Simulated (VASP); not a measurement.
Set up this calculation in VASP 6.6.1, as the native input.

- Task: single point
- Functional: PBE
- Potentials or basis: VASP PAW PBE potentials, release 64 (Hf_pv, B)
- Cutoff: 520 eV
- k mesh: 4 × 4 × 6
- Occupations: gaussian, width 0.1 eV
- Spin: no spin polarisation
- Dipole correction: no
- Further INCAR settings: ALGO = Fast; EDIFF = 1e-06; NBANDS = 25

The structure of HfB2 lies in POSCAR:

```
HfB2
1.0
    4.4410480981      0.0000000000      0.0000000000
    0.0000000000      4.5762723190      0.0000000000
    0.0000000000      0.0000000000      2.9891669891
Hf B
2 4
Direct
    0.5000000000      0.5000000000      0.5000000000
    0.0000000000      0.0000000000      0.0000000000
    0.2250000000      0.8250000000      0.5000000000
    0.7250000000      0.6750000000      0.0000000000
    0.7750000000      0.1750000000      0.5000000000
    0.2750000000      0.3250000000      0.0000000000
```

The cell was built by a generator and needn't be a form met in nature.

One way to write it, as run:

INCAR

```
SYSTEM = HfB2
ALGO = Fast
EDIFF = 1E-6
ENCUT = 520
GGA = PE
ISIF = 2
ISMEAR = 0
LASPH = .TRUE.
LCHARG = .TRUE.
LELF = .TRUE.
LREAL = .FALSE.
LVHAR = .TRUE.
LWAVE = .FALSE.
NBANDS = 25
NELM = 100
PREC = Accurate
SIGMA = 0.1
```

KPOINTS

```
k-points
0
G
  4 4 6
  0 0 0
```

Potentials or basis: VASP PAW PBE potentials, release 64 (Hf_pv, B).

The run is started by

```console
$ cat potpaw_PBE.64/Hf_pv/POTCAR potpaw_PBE.64/B/POTCAR > POTCAR
$ mpirun -np 1 vasp_std > vasp.out
```

It gave:

* Pressure: 105.0 GPa
* Largest force: 1.450 eV/Å
* Band gap on the k mesh: none (metal or under the smearing width)

Caveat: the pressure on the cell as given is tens of GPa; forces of over 1 eV/Å show positions far from the minimum, so gaps and moduli don't describe the material at rest.

It took 49 s on 1 thread of Intel(R) Xeon(R) Platinum 8488C (Sapphire Rapids), with other jobs on the host, peak memory 0.2 GiB.
